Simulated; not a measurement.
A generator proposed this cell of VMo2S6.

```cif
data_structure
_symmetry_space_group_name_H-M 'P 1'
_symmetry_Int_Tables_number 1
_cell_length_a 3.3685
_cell_length_b 3.3685
_cell_length_c 19.4876
_cell_angle_alpha 90.000
_cell_angle_beta 90.000
_cell_angle_gamma 120.000
_cell_volume 191.50
loop_
_atom_site_label
_atom_site_type_symbol
_atom_site_fract_x
_atom_site_fract_y
_atom_site_fract_z
_atom_site_occupancy
V1 V 0.00000 0.00000 0.00000 1
Mo1 Mo 0.66667 0.33333 0.66667 1
Mo2 Mo 0.33333 0.66667 0.33333 1
S1 S 0.33333 0.66667 0.08333 1
S2 S 0.66667 0.33333 0.41667 1
S3 S 0.00000 0.00000 0.75000 1
S4 S 0.33333 0.66667 0.58333 1
S5 S 0.66667 0.33333 0.91667 1
S6 S 0.00000 0.00000 0.25000 1
```

Theory: DFT PBE, scalar-relativistic, plane waves, PAW. Cutoff 420 eV; k points 6×6×1 on the computed 9-atom cell (Γ-centred); Gaussian smearing, width 0.10 eV; collinear spin from starting moments -2.0 1.0 1.0 0.0 0.0 0.0 0.0 0.0 0.0 μB.

The zero of energy is the elements' standard structures at the same level; no fitted shifts are applied.

Problem. What does a single point on this coarse mesh give?

Solution. The pressure is -13.1 GPa (the mean over three directions, positive in compression), the largest force is 2.27 eV/Å, and the energy is −0.55 eV/atom against the elements. The shortest distance is 2.53 Å.

Problem. Is it a good guess?

Solution. A fair one: relaxing gains about 0.15 eV/atom (the start's value is from the coarse mesh, so the gain is rough) in 12 ionic steps and ends at −0.70 eV/atom on the finer mesh. The symmetry stays P-3m1 (No. 164). The volume per atom shrinks by 6.5 %, from 21.3 to 19.9 Å³. The shortest distance goes from 2.53 Å (Mo–S and V–S) to 2.35 Å (V–S). The ratio c/a of the conventional cell changes by a factor of 1.10. Conventional cell: a = 3.188 Å, c = 20.339 Å. V has 6 S at 2.35 Å; around Mo lie 6 S at 2.43 Å; around S on its first site lie 3 V at 2.35 Å; 2 more sites not described.

The last run used collinear spin, a 12×12×2 mesh (in the run's order of axes) for its 9-atom cell and Gaussian smearing of 0.10 eV. Weakly bound directions are ill-defined at this level, which has no dispersion term. No Hubbard U is applied to the 3d shell of V. The reference form of S is held partly by dispersion forces, which this level lacks. The relaxation can't lower the symmetry of the start, and the grade says only how near the guess is to its own end. Symmetry constrained the relaxation, so the result can be a saddle point. Another cell of VMo2S6 relaxed alike but without spin, in P-62m, lies 169 meV/atom lower, so this cell isn't the stable form at this level.

Wall times with 9 atoms in the input, where recorded: PBE single point, 11 s; PBE cell relaxation (3 runs), 53 s to 2.5 min each. They ran on one thread of Intel Xeon 6975P-C (Granite Rapids). Launch command: `dft run input.yaml --threads 1 --pin off --max-ram 2560MiB --backend cpu --events-out ev --progress --plain --runs-dir out`. Each time covers all that its run computed. The hosts were shared, so the times are rough. The program was a development build.
